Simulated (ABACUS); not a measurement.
# TiP (F-43m) in ABACUS: notebook

The runs below take TiP through single point, with RPBE+D3(BJ), RPBE+D3(BJ)+ABC.

All numbers are computed with ABACUS 3.10.1; they aren't measurements. Logs are shortened: lines on timing, memory, paths and dates and some standing lists are left out, and cuts for length are marked.

## 1. The crystal as given

The structure is cubic, space group F-43m (No. 216). Conventional cell: a = 5.551 Å, b = 5.551 Å, c = 5.551 Å, α = 90.00°, β = 90.00°, γ = 90.00°. Ti (site symmetry -43m) has 4 P at 2.40 Å as nearest neighbours. P (site symmetry -43m) has 4 Ti at 2.40 Å as nearest neighbours.

The cell was built by a generator and needn't be a form met in nature.

## 2. Single point, RPBE+D3(BJ)

INPUT

```
INPUT_PARAMETERS
suffix              TiP
calculation         scf
basis_type          pw
pseudo_dir          ./
symmetry            1
dft_functional      GGA_X_RPBE+GGA_C_PBE
ecutwfc             84
pseudo_rcut         7
nspin               1
nbands              13
ks_solver           dav
smearing_method     fd
smearing_sigma      0.00367493
scf_thr             1e-08
scf_nmax            100
mixing_type         broyden
mixing_beta         0.7
cal_force           1
cal_stress          1
vdw_method          d3_bj
kpar                4
```

STRU

```
ATOMIC_SPECIES
Ti 47.8670 Ti.upf
P 30.9738 P.upf

LATTICE_CONSTANT
7.4169235160

LATTICE_VECTORS
0.0000000000 0.7071067812 0.7071067812
0.7071067812 0.0000000000 0.7071067812
0.7071067812 0.7071067812 0.0000000000

ATOMIC_POSITIONS
Cartesian

Ti
0.0
1
0.7071067812 0.7071067812 0.7071067812 1 1 1

P
0.0
1
0.3535533906 0.3535533906 0.3535533906 1 1 1
```

KPT

```
K_POINTS
0
Gamma
8 8 8 0 0 0
```

Potentials or basis: PseudoDojo NC SR 0.4.1 PBE standard, plane waves.

Run with:

```
OMP_NUM_THREADS=1 mpirun -np 4 abacus > log
```

running log:

```text
ABACUS v3.10.1

               Atomic-orbital Based Ab-initio Computation at UStc

 ------------------------------------------------------------------------------------

 READING GENERAL INFORMATION
                           global_out_dir = OUT.TiP/
                           global_in_card = INPUT
                               pseudo_dir = ./
                              orbital_dir =
                                    DSIZE = 4
                                    GSIZE = 1

 READING UNITCELL INFORMATION
                                    ntype = 2
                  lattice constant (Bohr) = 7.41692
              lattice constant (Angstrom) = 3.92487

 READING ATOM TYPE 1
                               atom label = Ti
                      L=0, number of zeta = 1
                      L=1, number of zeta = 1
                      L=2, number of zeta = 1
             number of atom for this type = 1

 READING ATOM TYPE 2
                               atom label = P
                      L=0, number of zeta = 1
                      L=1, number of zeta = 1
                      L=2, number of zeta = 1
             number of atom for this type = 1

                        TOTAL ATOM NUMBER = 2
CARTESIAN COORDINATES ( UNIT =       7.416923516000 Bohr ).
    atom                   x                   y                   z     mag                  vx                  vy                  vz
tauc_Ti1            0.7071067812        0.7071067812        0.7071067812  0.0000        0.0000000000        0.0000000000        0.0000000000
tauc_P1            0.3535533906        0.3535533906        0.3535533906  0.0000        0.0000000000        0.0000000000        0.0000000000

                          Volume (Bohr^3) = 288.507
                             Volume (A^3) = 42.7523

 Lattice vectors: (Cartesian coordinate: in unit of a_0)
                   +0           +0.707107           +0.707107
            +0.707107                  +0           +0.707107
            +0.707107           +0.707107                  +0
 Reciprocal vectors: (Cartesian coordinate: in unit of 2 pi/a_0)
            -0.707107           +0.707107           +0.707107
            +0.707107           -0.707107           +0.707107
            +0.707107           +0.707107           -0.707107
 The esolver type has been set to : ksdft_pw

                PAO radial cut off (Bohr) = 7

 Read in pseudopotential file is Ti.upf
                     pseudopotential type = NC
          exchange-correlation functional = PBE
                 nonlocal core correction = 1
                        valence electrons = 12
                                     lmax = 2
                           number of zeta = 4
                     number of projectors = 6
                           L of projector = 0
                           L of projector = 0
                           L of projector = 1
                           L of projector = 1
                           L of projector = 2
                           L of projector = 2
 XC functional updated to : GGA_X_RPBE+GGA_C_PBE
          exchange-correlation functional = GGA_X_RPBE+GGA_C_PBE
                PAO radial cut off (Bohr) = 7

 Read in pseudopotential file is P.upf
                     pseudopotential type = NC
          exchange-correlation functional = PBE
                 nonlocal core correction = 1
                        valence electrons = 5
                                     lmax = 2
                           number of zeta = 2
                     number of projectors = 6
                           L of projector = 0
                           L of projector = 0
                           L of projector = 1
                           L of projector = 1
                           L of projector = 2
                           L of projector = 2
 XC functional updated to : GGA_X_RPBE+GGA_C_PBE
          exchange-correlation functional = GGA_X_RPBE+GGA_C_PBE
     initial pseudo atomic orbital number = 14

 SETUP THE ELECTRONS NUMBER
            electron number of element Ti = 12
      total electron number of element Ti = 12
             electron number of element P = 5
       total electron number of element P = 5
            AUTOSET number of electrons:  = 17
                           occupied bands = 9
                                   NBANDS = 13
                                   NLOCAL = 18

%%%%%%%%%%%%%%%%%%%%%%%%%%%%%%%%%%%%%%%%%%%%%%%%%%%%%%%%%%%%%%%%%%%%%%%%%%%%%%%%%%%%%%%%%%%%%%%%%%%%%%%%%%
 Warning: the number of valence electrons in pseudopotential > 4 for Ti: [Ar] 3d2 4s2
 Pseudopotentials with additional electrons can yield (more) accurate outcomes, but may be less efficient.
 If you're confident that your chosen pseudopotential is appropriate, you can safely ignore this warning.
%%%%%%%%%%%%%%%%%%%%%%%%%%%%%%%%%%%%%%%%%%%%%%%%%%%%%%%%%%%%%%%%%%%%%%%%%%%%%%%%%%%%%%%%%%%%%%%%%%%%%%%%%%

 SETUP THE PLANE WAVE BASIS
 energy cutoff for charge/potential (unit:Ry) = 336
            fft grid for charge/potential = [ 45, 45, 45 ]
[... 116 lines left out ...]
      28 -0.12500000  0.50000000  0.37500000  0.0234     101
      29  0.50000000  0.25000000 -0.25000000  0.0117     166

                               nkstot now = 29
[... K-POINTS DIRECT COORDINATES: 29 rows ...]

           k-point number in this process = 8
       minimum distributed K point number = 7
[... stars of the k points ...]

[... K-POINTS CARTESIAN COORDINATES: 8 rows ...]

[... K-POINTS DIRECT COORDINATES: 8 rows ...]

 SETUP PLANE WAVES FOR WAVE FUNCTIONS
     energy cutoff for wavefunc (unit:Ry) = 84
              fft grid for wave functions = [ 45, 45, 45 ]
                    number of plane waves = 4477
                         number of sticks = 361

 PARALLEL PW FOR WAVE FUNCTIONS
     PROC   COLUMNS(POT)             PW
        1            361           4477
 --------------- sum -------------------
        1            361           4477

 SETUP NONLOCAL PSEUDOPOTENTIALS IN PLANE WAVE BASIS
 Ti non-local projectors:
 projector 1 L=0
 projector 2 L=0
 projector 3 L=1
 projector 4 L=1
 projector 5 L=2
 projector 6 L=2
 P non-local projectors:
 projector 1 L=0
 projector 2 L=0
 projector 3 L=1
 projector 4 L=1
 projector 5 L=2
 projector 6 L=2
      TOTAL NUMBER OF NONLOCAL PROJECTORS = 36

 Init Non-Local PseudoPotential table :
 Init Non-Local-Pseudopotential done.

                                     npwx = 3758

 Make real space PAO into reciprocal space.
       max mesh points in Pseudopotential = 701
     dq(describe PAO in reciprocal space) = 0.01
                                    max q = 1104

 number of pseudo atomic orbitals for Ti is 4
WARNING: norm of atomic wavefunction # 3 of atomic type Ti is 0.999499, renormalized
WARNING: norm of atomic wavefunction # 4 of atomic type Ti is 0.990412, renormalized

 number of pseudo atomic orbitals for P is 2
WARNING: norm of atomic wavefunction # 1 of atomic type P is 0.999978, renormalized
WARNING: norm of atomic wavefunction # 2 of atomic type P is 0.998948, renormalized

 -------------------------------------------
 SELF-CONSISTENT
 -------------------------------------------

DFT-D3 Dispersion correction parameters autoset
----------------------------------
 Parameters  Original   Autoset
----------------------------------
         s6    default     1.0000
         s8    default     0.8318
         a1    default     0.1820
         a2    default     4.0094
----------------------------------
XC functional: GGA_X_RPBE+GGA_C_PBE
                                 init_chg = atomic

 PW ALGORITHM --------------- ION=   1  ELEC=   1--------------------------------

 Density error is 0.229478235179
                          Error Threshold = 0.01
----------------------------------------------------------
     Energy           Rydberg                 eV
----------------------------------------------------------
 E_KohnSham     -132.8464014848      -1807.4680189885
 E_Harris       -135.7043079477      -1846.3518312355
 E_Fermi        0.6224238310         8.4685106722
----------------------------------------------------------
[... 87 lines left out ...]
 Density error is 7.82253073648e-09
                          Error Threshold = 1.40553901389e-09
----------------------------------------------------------
     Energy           Rydberg                 eV
----------------------------------------------------------
 E_KohnSham     -132.9464583660      -1808.8293626973
 E_KS(sigma->0) -132.9458549717      -1808.8211530966
 E_Harris       -132.9457585109      -1808.8198406801
 E_band         -16.0274210183       -218.0642500934
 E_one_elec     -63.9888804038       -870.6133821317
 E_Hartree      35.9542712791        489.1829568334
 E_xc           -21.6144538147       -294.0797310372
 E_Ewald        -83.0455290356       -1129.8923883090
 E_entropy(-TS) -0.0012067886        -0.0164192014
 E_descf        0.0000000000         0.0000000000
 E_vdwD3        -0.2506596024        -3.4103988514
 E_exx          0.0000000000         0.0000000000
 E_Fermi        0.5964758720         8.1154705790
----------------------------------------------------------

 charge density convergence is achieved
 final etot is -1808.8293627 eV
 EFERMI = 8.115470579 eV

 STATE ENERGY(eV) AND OCCUPATIONS    NSPIN == 1
 1/8 kpoint (Cartesian) = 0.0000 0.0000 0.0000 (3719 pws)
       1       -49.4423     0.00390625
       2       -25.6814     0.00390625
       3       -25.6814     0.00390625
       4       -25.6814     0.00390625
       5       -3.00852     0.00390625
       6        5.37151     0.00390625
       7        5.37151     0.00390625
       8        5.37151     0.00390625
       9        8.58568    3.21738e-07
      10        8.58568    3.21738e-07
      11        11.7230    1.80716e-34
      12        12.8417    3.46811e-44
      13        12.8417    3.46811e-44
[... 61 lines left out ...]
 6/8 kpoint (Cartesian) = 0.0000 0.0000 0.17678 (3747 pws)
       1       -49.4418      0.0234375
       2       -25.6871      0.0234375
       3       -25.6835      0.0234375
       4       -25.6835      0.0234375
       5       -2.82408      0.0234375
       6        5.04870      0.0234375
       7        5.44637      0.0234375
       8        5.44637      0.0234375
       9        8.36328    0.000163837
      10        8.67430    3.28082e-07
      11        11.9432    1.32732e-35
      12        12.2079    6.66046e-38
      13        12.2079    6.66046e-38

[... levels at 2 further k points ...]

------------------------------------------------------------------------------------------
 TOTAL-FORCE (eV/Angstrom)
------------------------------------------------------------------------------------------
                       Ti1         0.0000000000         0.0000000000         0.0000000000
                        P1         0.0000000000         0.0000000000         0.0000000000
------------------------------------------------------------------------------------------

----------------------------------------------------------------
 TOTAL-STRESS (KBAR)
----------------------------------------------------------------
      -129.7285062336         0.0000000000         0.0000000000
         0.0000000000      -129.7285062336        -0.0000000000
         0.0000000000        -0.0000000000      -129.7285062336
----------------------------------------------------------------
 TOTAL-PRESSURE: -129.728506 KBAR

 --------------------------------------------
 !FINAL_ETOT_IS -1808.8293626973018036 eV
 --------------------------------------------
```

It took 18 s on 4 MPI ranks of Intel Xeon Platinum 8375C at 2.90GHz (Ice Lake), shared host; peak memory 0.4 GiB.

What came out:

* Free energy: -1808.8294 eV
* Pressure: -13.0 GPa
* Band gap on the k mesh: none (metal or under the smearing width)
* Dispersion energy per atom: -1.705 eV

Levels at points of the mesh, in eV from the Fermi level:
```tsv
k point	band 4	band 5	band 6	band 7	band 8	band 9	band 10	band 11	band 12	band 13
(0.00, 0.00, 0.00)	-33.80	-11.12	-2.74	-2.74	-2.74	0.47	0.47	3.61	4.73	4.73
(0.50, 0.50, 0.50)	-33.80	-10.03	-4.23	-2.44	-2.44	0.73	0.73	0.87	2.97	2.97
(0.50, 0.50, 0.00)	-33.81	-9.67	-4.34	-1.96	-1.96	-0.64	1.05	1.13	1.41	1.41
```

Caveat: the potentials were made for another functional, which shifts forces and pressure; pairwise dispersion overbinds metals, which lowers pressure and volume.

## 3. Single point, RPBE+D3(BJ)+ABC

Edit INPUT of step 2 so:

```diff
@@ -21,2 +21,3 @@
 vdw_method          d3_bj
+vdw_abc             1
 kpar                4
```

STRU is that of step 2.

KPT is that of step 2.

Potentials or basis: PseudoDojo NC SR 0.4.1 PBE standard, plane waves.

Run with:

```
OMP_NUM_THREADS=1 mpirun -np 4 abacus > log
```

It took 17 s on 4 MPI ranks of Intel Xeon Platinum 8375C at 2.90GHz (Ice Lake), shared host; peak memory 0.4 GiB.

It converged, with:

```yaml
Free_energy: -1808.7794 eV
Pressure: -12.6 GPa
Band_gap_on_the_k_mesh: none (metal or under the smearing width)
Dispersion_energy_per_atom: -1.680 eV
```

Levels at points of the mesh, in eV from the Fermi level:
```
           k point  band 5  band 6  band 7  band 8  band 9  band 10  band 11  band 12
(0.00, 0.00, 0.00)  -11.12   -2.74   -2.74   -2.74    0.47     0.47     3.61     4.73
(0.50, 0.50, 0.50)  -10.03   -4.23   -2.44   -2.44    0.73     0.73     0.87     2.97
(0.50, 0.50, 0.00)   -9.67   -4.34   -1.96   -1.96   -0.64     1.05     1.13     1.41
```

Caveat: the potentials were made for another functional, which shifts forces and pressure; pairwise dispersion overbinds metals, which lowers pressure and volume.
